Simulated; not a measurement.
Method: DFT PBE, scalar-relativistic, plane waves, PAW. The screen uses 420 eV, coarse Γ-centred meshes (up to 0.6 Å⁻¹ on the start cell), Gaussian smearing of 0.2 eV, tolerances of 0.08 eV/Å and 0.8 GPa and 16 steps at most, with the symmetry of each start kept. No spin polarisation. Energies are free energies per atom, good to about 0.1 eV/atom between metallic cells, end volumes are rough, and groups of ends are read at 0.1 Å.

Two trial cells of ZnSe₇, not yet relaxed:

A.

```
Zn Se
1.0
     7.26640    0.00000    0.00000
    -3.63320    6.29288    0.00000
     0.00000    0.00000    5.87566
Zn Se
1 7
Direct
  0.66667 0.33333 0.00000
  0.16592 0.33185 0.00000
  0.16592 0.83408 0.00000
  0.66815 0.83408 0.00000
  0.98963 0.49482 0.50000
  0.50518 0.49482 0.50000
  0.50518 0.01037 0.50000
  0.00000 0.00000 0.50000
```

B.

```
Zn Se
1.0
     0.00000    4.66740    4.66740
     4.66740    0.00000    4.66740
     4.66740    4.66740    0.00000
Zn Se
1 7
Direct
  0.50000 0.50000 0.50000
  0.00000 0.00000 0.00000
  0.00000 0.50000 0.00000
  0.50000 0.00000 0.00000
  0.00000 0.50000 0.50000
  0.50000 0.00000 0.50000
  0.00000 0.00000 0.50000
  0.50000 0.50000 0.00000
```

Question: Does the order of the two change on relaxation?

Answer: As given, B is lower by 0.46 eV/atom. Relaxed, A is lower by 0.35 eV/atom, so the order turns round. A goes from P-6m2 at 33.6 Å³/atom to P-6m2 at 21.9 Å³/atom and gains 0.95 eV/atom. B goes from Fm-3m at 25.4 Å³/atom to Fm-3m at 20.7 Å³/atom and gains 0.15 eV/atom. The closest pair in A goes from Se–Se at 3.52 Å to Zn–Se at 2.65 Å. The closest pair in B goes from Zn–Se and Se–Se at 3.30 Å to Zn–Se and Se–Se at 3.08 Å. At the end: counting Se atoms around Zn (those within 1.25 times the shortest such distance or 1.15 times the sum of covalent radii; the shortest distance is added where it is long for a bond), A has Zn 6 and B has Zn 12 from 3.1 Å. The lowest end among all the guesses of this search lies 0.29 eV/atom under the better of the two.

Of two of the runs behind this (PBE cell relaxation; inputs of 8 atoms), the shorter needed 19 s of wall time and the longer 3 min, on one thread of Intel Xeon Platinum 8375C (Ice Lake). Launch command: `dft run input.yaml --threads 1 --pin off --max-ram 2560MiB --backend cpu --events-out ev --progress --plain --runs-dir out`. The hosts were shared, so the times are rough. The program was a development build.
